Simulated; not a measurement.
Start of a relaxation of Si2NF2:

```cif
data_structure
_symmetry_space_group_name_H-M 'P 1'
_symmetry_Int_Tables_number 1
_cell_length_a 5.6126
_cell_length_b 5.6126
_cell_length_c 5.6126
_cell_angle_alpha 146.228
_cell_angle_beta 146.228
_cell_angle_gamma 48.509
_cell_volume 54.40
loop_
_atom_site_label
_atom_site_type_symbol
_atom_site_fract_x
_atom_site_fract_y
_atom_site_fract_z
_atom_site_occupancy
Si1 Si 0.35300 0.35300 0.00000 1
Si2 Si 0.64700 0.64700 0.00000 1
N1 N 0.00000 0.00000 0.00000 1
F1 F 0.50000 0.00000 0.50000 1
F2 F 0.00000 0.50000 0.50000 1
```

Computed with DFT PBE, scalar-relativistic, plane waves, PAW. Cutoff 420 eV, Gaussian smearing, Γ-centred meshes. Cell and atoms relax first on a coarse mesh and then on a finer one. In between, the cell is made exact in the group found at 0.06 Å. In metals the finer mesh still leaves noise of several meV/atom or more. The steps can't lower the symmetry of their start. No spin polarisation in the relaxation; trial moments died out in a coarse test.

A guess keeps its type if space group and coordination stay and the shape of the cell changes little (axis ratios within about 15 %, angles within 6°); the volume may change.

**Question.** Will the relaxed cell still be of the starting type?

**Answer.** It doesn't keep its type. The symmetry stays I4/mmm (No. 139). The volume per atom grows by 32.3 %, from 10.9 to 14.4 Å³. The shortest distance goes from 1.63 Å (N–F) to 1.62 Å (Si–N). The ratio c/a of the conventional cell changes by a factor of 0.36. Counting neighbours within 15 % of an atom's shortest distance, the start has F 2, N 4, Si 4 and the end F 8, N 2, Si 1. In detail, at the end Si has 1 N at 1.62 Å, 1 Si at 2.46 Å, 4 F at 2.80 Å and 4 F at 2.99 Å; N has 2 Si at 1.62 Å and 4 F at 2.51 Å; around F lie 2 N at 2.51 Å, 4 Si at 2.80 Å, 2 F at 2.85 Å and 4 Si at 2.99 Å (long against the sum of covalent radii).

```
CELL_PARAMETERS angstrom
-2.51458 2.51458 2.84655
2.51458 -2.51458 2.84655
2.51458 2.51458 -2.84655
ATOMIC_POSITIONS crystal
Si 0.28394 0.28394 0.00000
Si 0.71606 0.71606 0.00000
N 0.00000 0.00000 0.00000
F 0.50000 0.00000 0.50000
F 0.00000 0.50000 0.50000
```

Energies over the elements count from the elements' standard structures at the same level (F₂, N₂ as molecules), with no fitted energy shifts.

**Question.** At what energy does it end?

**Answer.** −0.08 eV/atom.

The last run used a 10×10×10 mesh for its 5-atom cell and Gaussian smearing of 0.10 eV. No dispersion correction is applied, so the spacing and binding between layers, chains or molecules are poorly described. An odd number of electrons in the primitive cell allows no gap without spin; a larger cell or a magnetic state could open one. A structure relaxed within its symmetry needn't be a true minimum. Another cell of Si2NF2 relaxed alike, in P-3m1, lies 0.50 eV/atom lower, so this cell isn't the stable form at this level.

Wall time of the runs with 5 atoms in the input, where recorded: PBE single point (3 runs), 6.6 to 28 s each; PBE cell relaxation (4 runs), 33 s to 22 min each. They ran on one thread of Arm Neoverse N1. Launch command: `dft run input.yaml --threads 1 --pin off --max-ram 2560MiB --backend cpu --events-out ev --progress --plain --runs-dir out`. The times give a sense of scale, and aren't a controlled comparison. The hosts were shared, and the program was a development build.
